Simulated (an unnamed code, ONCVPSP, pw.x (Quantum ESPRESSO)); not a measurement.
# Li: does the ONCV potential hold in the solid?

lithium (Li), optimised norm-conserving Vanderbilt (ONCV), made with ONCVPSP 4.0.1 (PBE, scalar-relativistic). Core [He], reference 2s1. Waves: 2s: rc 2.25 bohr, ncon 5, nbas 9, qcut 3.3 1/bohr, 2 projectors, debl 1.3 Ha; p scattering state at 0.39 Ha: rc 1.85 bohr, ncon 4, nbas 8, qcut 4.8 1/bohr, 2 projectors, debl 3.4 Ha; d scattering state at 0.12 Ha: rc 1.85 bohr, ncon 3, nbas 8, qcut 5.1 1/bohr, local. Local part: the d channel. Core correction: polynomial model core, fcfact 0.3.

Crystal test: fcc Li in pw.x 7.5, no spin, 13³ k-points, Fermi–Dirac smearing 0.01 Ry, cutoffs 50/200 Ry. The reference is all-electron LAPW (unnamed code) with the same functional, mesh and smearing; V0 and B0 come from Birch–Murnaghan fits to the pressures at five volumes. Errors are pseudo minus all-electron; Δ is the rms difference of the E(V) curves that follow from these fits, minima aligned, over ±6 % about the mean V0. Mesh and smearing are coarse, so the numbers serve the comparison and aren't converged zero-temperature values; the lattice is a test structure that the element need not adopt.

All-electron: a0 = 4.329 Å (V0 = 20.28 Å³/atom), B0 = 13.7 GPa.

Task: How far does the potential miss the all-electron equation of state?

Result: mean pressure error (GPa): -0.40; a0 (Å): 4.284; a0 error (%): -1.04; B0 error (%): -2.6; Δ (meV/atom): 1.9. This is a poor potential for the solid.

```tsv
V (Å³/atom)	P all-electron (GPa)	P pseudo (GPa)
19.331	0.71	0.23
19.839	0.31	-0.12
20.348	-0.05	-0.44
20.857	-0.37	-0.72
21.365	-0.66	-0.97
```

Task: At the middle volume, how do free energy and pressure move when the wave cutoff is lowered (ecutrho kept at four times it)?

Result:

| cutoff (Ry) | shift of F (meV/atom) | shift of P (GPa) |
| --- | --- | --- |
| 22 | +0.6 | -0.00 |
| 30 | +0.4 | +0.00 |
| 40 | +0.2 | -0.00 |

The run at the middle volume (84 k-points, 4 iterations) took about 3.5 s on one core of a shared host (Intel(R) Xeon(R) 6975P-C, 192 threads, 378 GiB, load 99).
